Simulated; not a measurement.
Theory: DFT PBE, scalar-relativistic, plane waves, PAW. Settings: cutoff 420 eV, Γ-centred meshes spaced at most about 0.3 Å⁻¹, and about 0.25 Å⁻¹ or finer for metals (2π included), Gaussian smearing. Spin is collinear in cells that carry moments; the others ran without spin or lost their moments.

Each guess is relaxed in cell and atoms at zero pressure, on a coarse mesh first where it starts far from rest and then on a converged one. The steps can't lower the symmetry of the start, but it can rise. Energies are static (0 K, no zero-point motion).

Two unrelaxed guesses for NaMoH₄:

Guess 1.

```xyz
6
Lattice="3.3324 0.0000 0.0000 -1.6662 2.8859 0.0000 0.0000 0.0000 10.6637" Properties=species:S:1:pos:R:3 pbc="T T T"
Na    0.0000    0.0000    0.0000
H     0.0000    1.9240    1.2796
H     0.0000    1.9240    6.6115
H     1.6662    0.9620    4.0522
H     1.6662    0.9620    9.3841
Mo    0.0000    0.0000    5.3319
```

Guess 2.

```xyz
6
Lattice="0.0000 3.2114 3.2114 3.2114 0.0000 3.2114 3.2114 3.2114 0.0000" Properties=species:S:1:pos:R:3 pbc="T T T"
Na    3.2114    3.2114    3.2114
H     5.6261    4.0080    4.0080
H     4.0080    5.6261    4.0080
H     4.0080    4.0080    5.6261
H     5.6261    5.6261    5.6261
Mo    1.6057    1.6057    1.6057
```

Task: Which guess leads to the lower structure, and by how much?

Result: Guess 1 ends lower, by 0.85 eV/atom. Guess 1: P-3m1 at 17.1 Å³/atom → P6/mmm at 8.4 Å³/atom; Guess 2: F-43m at 11.0 Å³/atom → F-43m at 8.4 Å³/atom. Counting H atoms around Mo and Na (those within 1.25 times the shortest such distance or 1.15 times the sum of covalent radii), the end of guess 1 and the end of guess 2 both have Na 12, Mo 12. End of guess 1. Conventional cell: a = 3.019 Å, c = 6.361 Å. Na has 12 H at 2.77 Å, 6 Na at 3.02 Å and 2 Mo at 3.18 Å; around H lie 3 H at 1.74 Å, 3 Mo at 2.02 Å, 1 H at 2.05 Å, 3 H at 2.69 Å and 3 Na at 2.77 Å; Mo is surrounded by 12 H at 2.02 Å, 6 Mo at 3.02 Å and 2 Na at 3.18 Å. End of guess 2. Conventional cell: a = 5.862 Å. Na is surrounded by 12 H at 2.45 Å and 4 Mo at 2.54 Å; H is surrounded by 3 H at 1.91 Å, 3 H at 2.23 Å, 3 Mo at 2.42 Å and 3 Na at 2.45 Å; Mo is surrounded by 12 H at 2.42 Å and 4 Na at 2.54 Å.

Ends held by symmetry can be saddle points. Even the lowest of the cells shown lies +0.31 eV/atom against the elements. With hydrogen, zero-point motion can shift such differences by 10 meV/atom or more. Another magnetic order may lie lower. Some types were kept out of the candidates beforehand, so the set may lack a known form.
